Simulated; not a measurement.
**Structure search for TaGe4**

Level of theory: DFT PBE, scalar-relativistic, plane waves, PAW. Settings: cutoff 420 eV, Γ-centred meshes spaced at most about 0.3 Å⁻¹, and about 0.25 Å⁻¹ or finer for metals (2π included), Gaussian smearing. No spin polarisation.

The zero of energy is the elements' standard structures at the same level; no fitted shifts are applied.

Temperature and zero-point effects are left out. The comparison covers the computed candidates alone. These runs have no spin–orbit coupling, which can matter for Ta.

Invented guesses were relaxed alike, and ends that match in structure were merged. ΔE counts from the first row. Coordination counts Ge atoms around Ta (those within 1.25 times the shortest such distance or 1.15 times the sum of covalent radii, 1.27 where that leaves under three; a plus sign parts nearer from farther groups). The ends were matched against large subsets of the Crystallography Open Database and the Materials Project, so a missing match doesn't prove that a structure is unreported.

| # | reached from | type and space group | atoms | Å³/atom | coordination | ΔE (meV/atom) | gap on mesh (eV) | in databases |
| --- | --- | --- | --- | --- | --- | --- | --- | --- |
| 1 | MnB4 type (Immm) | Immm (No. 71) | 5 | 19.0 | Ta 8+4 | 0 | 0.00 | no match |
| 2 | random cell | P-3m1 (No. 164) | 5 | 19.5 | Ta 2 | 228 | 0.00 | no match |
| 3 | random cell | P-6m2 (No. 187) | 5 | 22.1 | Ta 9 | 312 | 0.00 | no match |
| 4 | Ni4N type (Pm-3m) | Pm-3m (No. 221) | 5 | 25.4 | Ta 6 | 399 | 0.00 | no match |
| 5 | random cell | Pm-3m (No. 221) | 5 | 22.0 | Ta 12+8 | 1063 | 0.00 | no match |

The lowest: Space group Immm (No. 71), orthorhombic, a = 3.541 Å, b = 5.861 Å, c = 9.157 Å. Ta has 8 Ge at 2.80 Å, 4 Ge at 3.45 Å and 2 Ta at 3.54 Å; Ge is surrounded by 4 Ge at 2.47–2.71 Å, 2 Ta at 2.80 Å, 1 Ge at 3.39 Å, 1 Ta at 3.45 Å and 2 Ge at 3.54 Å. Its energy over the elements is +0.24 eV/atom. It can't be a ground state, since the elements alone are lower. An observed structure of this formula, if there is one, may be missing.

Space group Immm (No. 71). a = 3.541 Å, b = 5.861 Å, c = 9.157 Å, α = 90.00°, β = 90.00°, γ = 90.00°
```csv
atom,site,symmetry,x,y,z
Ta,2a,mmm,0.0000,0.0000,0.0000
Ge,8l,m..,0.5000,0.7110,0.8519
```

The second: Space group P-3m1 (No. 164), trigonal, a = 2.973 Å, c = 12.724 Å. Ta has 2 Ge at 2.67 Å and 6 Ta at 2.97 Å; Ge on its first site has 1 Ta at 2.67 Å and 9 Ge at 2.88–2.97 Å; Ge on its second site is surrounded by 9 Ge at 2.88–2.97 Å and 3 Ge at 3.26 Å. Counting Ge atoms around Ta, the first has Ta 8+4 and the second has Ta 2. The first holds Ge–Ge bonds in all directions (shortest 2.47 Å); in the second the shortest Ge–Ge distance is 2.88 Å, near bonding range too. Cells relaxed within their symmetry can be saddle points.

```cif
data_structure
_symmetry_space_group_name_H-M 'P-3m1'
_symmetry_Int_Tables_number 164
_cell_length_a 2.9726
_cell_length_b 2.9726
_cell_length_c 12.7240
_cell_angle_alpha 90.000
_cell_angle_beta 90.000
_cell_angle_gamma 120.000
_cell_volume 97.37
loop_
_atom_site_label
_atom_site_type_symbol
_atom_site_symmetry_multiplicity
_atom_site_Wyckoff_symbol
_atom_site_fract_x
_atom_site_fract_y
_atom_site_fract_z
_atom_site_occupancy
Ta1 Ta 1 b 0.00000 0.00000 0.50000 1
Ge1 Ge 2 c 0.00000 0.00000 0.70945 1
Ge2 Ge 2 d 0.33333 0.66667 0.89127 1
```

Some types were kept out of the candidates beforehand, so the set may lack a known form.
